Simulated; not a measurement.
# A MoS2/WS2 heterostructure: alignment and tunnelling, part 2 of 4

Wanted: offsets, T(E) and decay with thickness for MoS2/WS2. The lead is MoS2 2H layers and the layer set into it WS2 2H layers, on a common net of side 3.17 Å (+0.0 % and +0.0 % against typed lattice constants near PBE's). Layer spacings come from each crystal relaxed along the normal on that net, and the joins take the mean spacing. The first steps treat the bulk crystals alone.

PBE+D3(BJ) DFT, plane waves, PAW files (the session's first sound run).

So far. Step 3 (Band edges, crystal MoS2 2H layers): The searched edges give 0.757 eV, against 0.770 eV on the mesh.

**4. Relaxing along the normal, crystal WS2 2H layers**

This step: PBE+D3(BJ) DFT, plane waves, PAW files.

System of this step: WS2. It takes space group P6_3/mmc (No. 194, hexagonal). Conventional cell: a = 3.170 Å, b = 3.170 Å, c = 12.400 Å, α = 90.00°, β = 90.00°, γ = 120.00°. S has 3 W at 2.41 Å nearest. Nearest to W lie 6 S at 2.41 Å. Farther neighbours and most contacts between anions are not listed.

The crystal is held to the common net and relaxed along the normal.

input.yaml reads:

```yaml
crystal:
  lattice:
    - [3.17, 0.0, 0.0]
    - [-1.585, 2.74530053, 0.0]
    - [0.0, 0.0, 12.4]
  atoms:
    - { symbol: S, position: [0.3333333333, 0.6666666667, 0.0] }
    - { symbol: W, position: [0.0, 0.0, 0.1266129032] }
    - { symbol: S, position: [0.3333333333, 0.6666666667, 0.2532258065] }
    - { symbol: S, position: [0.0, 0.0, 0.5] }
    - { symbol: W, position: [0.3333333333, 0.6666666667, 0.6266129032] }
    - { symbol: S, position: [0.0, 0.0, 0.7532258065] }
kpoints:
  mp_grid: { grid: [8, 8, 2] }
scf:
  occupations: { method: fixed }
  max_iter: 120
hamiltonian:
  xc: pbe
  dispersion: d3bj
output: {}
relax:
  f_tol: 0.01
  max_steps: 40
  cell: { fix: [a, b, angles] }
```

Run with:

```sh
$ dft run input.yaml --threads 4 --pin off --max-ram 10240MiB --backend cpu --events-out ev --progress --plain --runs-dir out
```

Numbers of over 12 decimals in the logs are rounded to 6 here.

What it wrote:

```text
[...]
Crystal: 6 atoms, lattice volume = 107.912 Å³
Basis set: ecut = 420 eV, 2081 PW (Γ), exchange–correlation on 48×48×180 points (8 copies of the dense FFT grid, shifted against one another)
Bands: 32, of which v1, the nominal top of the filled ones, is band 26 counted from 1 (25 counted from 0)
Symmetry: 24 space group operations
[...]
k-points: 20 of 128
[...]
SCF iter   1: F=—  HF=-24385.295199 eV  |F-HF|=—  |Δ(HF+E_count)|=         —  Δρ=5.10e-3  dr2=1.40e-2  ethr=1.77e-3  ⟨swp⟩=5.0  Hψ=2569  notcnv=0  defer=56
[...]
SCF iter   6: F=-24385.304957 eV  HF=-24385.304957 eV  |F-HF|=2.45e-8  |Δ(HF+E_count)|=   1.26e-7  Δρ=5.09e-6  dr2=4.04e-8  ethr=1.92e-10  ⟨swp⟩=4.5  Hψ=2162  notcnv=0
SCF 1 converged in 6 iterations: F = -24385.304957 eV  dr2 = 4.04e-8
[...]
relax step   1: F+E_penalty+E_count = -24385.30495681 eV  Δ(F+E_penalty+E_count) = +0.000e0 eV  max|allowed force component| = 3.837e-2 eV/Å  Δτ_max = 0.0000 Å  P = -1.297 GPa  Ω = 107.912 Å³  fix = [a, b, alpha, beta, gamma]  reactions: a -1.518, b -1.518 GPa  (6 SCF iters, dr2 threshold 1.00e-7 eV, accepted)
Crystal: 6 atoms, lattice volume = 104.189 Å³
Basis set: ecut = 420 eV, 2045 PW (Γ), exchange–correlation on 48×48×180 points (8 copies of the dense FFT grid, shifted against one another)
[...]
SCF iter   6: F=-24385.311382 eV  HF=-24385.311382 eV  |F-HF|=3.55e-7  |Δ(HF+E_count)|=   6.99e-6  Δρ=9.81e-6  dr2=1.10e-7  ethr=1.15e-9  ⟨swp⟩=4.0  Hψ=2686  notcnv=0
SCF 2 converged in 6 iterations: F = -24385.311382 eV  dr2 = 1.10e-7
relax step   2: F+E_penalty+E_count = -24385.31138221 eV  Δ(F+E_penalty+E_count) = -6.425e-3 eV  max|allowed force component| = 7.599e-2 eV/Å  Δτ_max = 0.0567 Å  P = -0.996 GPa  Ω = 104.189 Å³  energy of the carried Pulay correction = +6.586e-4 eV  fix = [a, b, alpha, beta, gamma]  reactions: a -1.618, b -1.618 GPa  (6 SCF iters, dr2 threshold 6.00e-7 eV, accepted)
Crystal: 6 atoms, lattice volume = 105.736 Å³
[...]
SCF iter   6: F=-24385.314989 eV  HF=-24385.314989 eV  |F-HF|=1.83e-8  |Δ(HF+E_count)|=   1.53e-6  Δρ=6.71e-6  dr2=6.39e-8  ethr=6.94e-10  ⟨swp⟩=5.0  Hψ=2411  notcnv=0
SCF 3 converged in 6 iterations: F = -24385.314989 eV  dr2 = 6.39e-8
relax step   3: F+E_penalty+E_count = -24385.31498934 eV  Δ(F+E_penalty+E_count) = -3.607e-3 eV  max|allowed force component| = 2.551e-2 eV/Å  Δτ_max = 0.0263 Å  P = -0.930 GPa  Ω = 105.736 Å³  energy of the carried Pulay correction = +3.822e-4 eV  fix = [a, b, alpha, beta, gamma]  reactions: a -1.432, b -1.432 GPa  (6 SCF iters, dr2 threshold 3.61e-7 eV, accepted)
[...]
relax step   4: F+E_penalty+E_count = -24385.31520194 eV  Δ(F+E_penalty+E_count) = -2.126e-4 eV  max|allowed force component| = 1.043e-3 eV/Å  Δτ_max = 0.0043 Å  P = -0.997 GPa  Ω = 105.514 Å³  energy of the carried Pulay correction = +4.217e-4 eV  fix = [a, b, alpha, beta, gamma]  reactions: a -1.494, b -1.494 GPa  (5 SCF iters, dr2 threshold 4.07e-8 eV, accepted)
[...]
SCF iter   5: F=-24385.314783 eV  HF=-24385.314783 eV  |F-HF|=1.09e-11  |Δ(HF+E_count)|=  6.69e-10  Δρ=1.78e-7  dr2=4.85e-11  ethr=1.00e-12  ⟨swp⟩=3.5  Hψ=2550  notcnv=0
SCF 5 converged in 5 iterations: F = -24385.314783 eV  dr2 = 4.85e-11
relax step   5: F+E_penalty+E_count = -24385.31478289 eV  Δ(F+E_penalty+E_count) = +4.190e-4 eV  max|allowed force component| = 1.154e-3 eV/Å  Δτ_max = 0.0000 Å  P = -0.998 GPa  Ω = 105.514 Å³  fix = [a, b, alpha, beta, gamma]  reactions: a -1.494, b -1.494 GPa  stress off target by 6.45e-3 GPa on what of the cell is left free  SCF on the basis re-selected at this cell (its energy is not comparable with the rows above)  (5 SCF iters)
[...]
SCF converged after 5 iterations
Free energy (F): -24385.314783 eV
[...]
Internal energy: -24385.314783 eV  (E = F + TS)
E sigma→0 (E₀):  -24385.314783 eV
Fermi energy:    11.964761 eV
[...]
--- Forces (eV/Å), atoms counted from 1 ---
  atom   1  S      0.00000000     0.00000000    -0.00115358
  atom   2  W      0.00000000     0.00000000     0.00000000
  atom   3  S      0.00000000     0.00000000     0.00115358
  atom   4  S      0.00000000    -0.00000000    -0.00115358
  atom   5  W      0.00000000    -0.00000000     0.00000000
  atom   6  S     -0.00000000    -0.00000000     0.00115358
  max |Σ_I F_I| component: 9.25e-18 eV/Å
--- Stress (GPa, compression-positive) ---
       -1.493776       0.000000       0.000000
        0.000000      -1.493776       0.000000
        0.000000       0.000000      -0.006448
  P = ⅓ Tr σ = -0.9980 GPa (-9.980 kbar)
--- Relaxed structure (4 steps of the walk, 4 accepted, 1 SCFs on fresh bases) ---
[...]
cell:  # Å, volume = 105.5137 Å³
    - [3.170000, 0, 0.0]
    - [-1.585000, 2.745301, 0.0]
    - [0.0, 0.0, 12.124383]
  atoms:
    - { symbol: S, position: [0.333333, 0.666667, -0.00279657] }
    - { symbol: W, position: [9.25185853962003e-18, -5.08852219630634e-17, 0.126613] }
    - { symbol: S, position: [0.333333, 0.666667, 0.256022] }
    - { symbol: S, position: [9.25185853962003e-18, -5.08852219630634e-17, 0.497203] }
    - { symbol: W, position: [0.333333, 0.666667, 0.626613] }
    - { symbol: S, position: [9.25185853962003e-18, -5.08852219630634e-17, 0.756022] }
```

Elapsed: 4 s, on 4 threads of Intel Xeon Platinum 8488C (Sapphire Rapids), shared host; peak memory 0.52 GiB; 14 s of CPU time.

Step by step:

```tsv
step	energy less that of the first step (eV)	largest force component (eV/Å)	pressure (GPa)	volume (Å³)
1	0.0000	0.0384	-1.30	107.91
2	-0.0064	0.0760	-1.00	104.19
3	-0.0100	0.0255	-0.93	105.74
4	-0.0102	0.0010	-1.00	105.51
5*	-0.0098	0.0012	-1.00	105.51
```

Relaxation steps marked * repeat the geometry before them on a plane-wave basis chosen anew for their cell, so energy and pressure can jump there.

The run keeps the 24 symmetry operations that it works with, so distortions that break them were not tested.

```tsv
conventional cell, symmetrised	before	after	change
a (Å)	3.170	3.170	+0.0 %
b (Å)	3.170	3.170	+0.0 %
c (Å)	12.400	12.124	-2.2 %
volume (Å³/atom)	17.99	17.59	-2.2 %
```

The atoms that moved most (Å, as changes of fractional coordinates times the final cell):

```tsv
atom	dx	dy	dz	length
S3	0.000	0.000	0.034	0.034
S6	0.000	0.000	0.034	0.034
S1	0.000	0.000	-0.034	0.034
S4	0.000	0.000	-0.034	0.034
```

The relaxed structure:

```xyz
6
Lattice="3.1700 0.0000 0.0000 -1.5850 2.7453 0.0000 0.0000 0.0000 12.1244" Properties=species:S:1:pos:R:3 pbc="T T T"
S     0.0000    1.8302   -0.0339
W     0.0000    0.0000    1.5351
S     0.0000    1.8302    3.1041
S     0.0000    0.0000    6.0283
W     0.0000    1.8302    7.5973
S     0.0000    0.0000    9.1663
```

This step gave:

```
free energy  : -24385.3148 eV
Fermi energy : 11.96 eV
pressure     : -0.9980 GPa
```

The relaxation ends with a largest force component of 0.0012 eV/Å.

**5. Band edges, crystal WS2 2H layers**

This step: PBE DFT, plane waves, PAW files.

The band edges of the next crystal.

input.yaml reads:

```yaml
crystal:
  lattice:
    - [3.17, 0.0, 0.0]
    - [-1.585, 2.74530053, 0.0]
    - [0.0, 0.0, 12.1243829199]
  atoms:
    - { symbol: S, position: [0.3333333333, 0.6666666667, -0.0027965711] }
    - { symbol: W, position: [0.0, 0.0, 0.1266129032] }
    - { symbol: S, position: [0.3333333333, 0.6666666667, 0.2560223776] }
    - { symbol: S, position: [0.0, 0.0, 0.4972034289] }
    - { symbol: W, position: [0.3333333333, 0.6666666667, 0.6266129032] }
    - { symbol: S, position: [0.0, 0.0, 0.7560223776] }
kpoints:
  mp_grid: { grid: [12, 12, 2] }
  band_path: { path: [VBM, CBM], npoints: 24 }
scf:
  occupations: { method: fixed }
  max_iter: 120
hamiltonian:
  xc: pbe
output:
  eigenvalues: true
checkpoint:
  write: WS2.run
  compress: false
  write_wavefunctions: false
```

What it wrote:

```text
[...]
Crystal: 6 atoms, lattice volume = 105.514 Å³
Basis set: ecut = 420 eV, 2045 PW (Γ)
Bands: 32, of which v1, the nominal top of the filled ones, is band 26 counted from 1 (25 counted from 0)
Symmetry: 24 space group operations
[...]
k-points: 38 of 288
[...]
SCF iter   1: F=—  HF=-24382.716750 eV  |F-HF|=—  |Δ(HF+E_count)|=         —  Δρ=5.04e-3  dr2=9.70e-3  ethr=1.77e-3  ⟨swp⟩=5.0  Hψ=4866  notcnv=0  defer=117
[...]
SCF iter   6: F=-24382.727099 eV  HF=-24382.727099 eV  |F-HF|=7.16e-8  |Δ(HF+E_count)|=   7.32e-7  Δρ=8.54e-6  dr2=8.55e-8  ethr=1.92e-10  ⟨swp⟩=7.6  Hψ=5204  notcnv=0
SCF 1 converged in 6 iterations: F = -24382.727099 eV  dr2 = 8.55e-8
[...]
SCF converged after 6 iterations
Free energy (F): -24382.727099 eV
[...]
Internal energy: -24382.727099 eV  (E = F + TS)
E sigma→0 (E₀):  -24382.727099 eV
Fermi energy:    11.964853 eV
[...]
--- Band table (eV; the first three rows and the last of 38) ---
  k-point 0: bands = [... 22 lower, 9.6624, 10.5586, 10.7081, 11.9649, 14.1378, 14.1378, 14.1498, 14.1498, ... 2 higher]
  k-point 1: bands = [... 22 lower, 9.6279, 9.6279, 11.6671, 11.6671, 14.1259, 14.1259, 14.1259, 14.1259, ... 2 higher]
  k-point 2: bands = [... 22 lower, 9.6731, 10.6628, 10.7201, 11.7090, 14.0416, 14.0470, 14.0579, 14.1090, ... 2 higher]
  k-point 37: bands = [... 22 lower, 8.7987, 8.7987, 11.2151, 11.2151, 13.1097, 13.1097, 14.4633, 14.4633, ... 2 higher]
```

Run time: 4.2 s. Hardware: 4 threads; peak memory 0.5 GiB; 15 s of CPU time.

This step gave:

```
free energy         : -24382.7271 eV
gap on the k-mesh   : 0.8845 eV
gap on path         : 0.8780 eV, by band count; negative where bands overlap
edge places on path : 0, 0.6917 1/A along the path
```

The electronic bands at the labelled points (eV, zero at the Fermi level (highest filled level under fixed occupations); v1 is the highest filled band, c1 the lowest empty one):

```tsv
point	v4	v3	v2	v1	c1	c2	c3	c4
VBM	-2.30	-1.41	-1.26	0.00	2.17	2.17	2.18	2.18
halfway	-2.22	-1.34	-1.27	-0.76	1.54	1.92	1.94	2.12
CBM	-2.18	-2.00	-1.64	-1.58	0.88	1.79	2.00	2.08
```

The searched edges give 0.878 eV, against 0.885 eV on the mesh.

[end of part 2 of 4]

[Logs are printed without paths, hosts, clocks, repeated set-up lines and the standing remarks that a program may print on its own settings, such as how far it seeks lower states.]

[Hosts, paths, dates, database ids (printed as entryN), source tags and the programs' standing remarks are cut or masked in the printed files.]
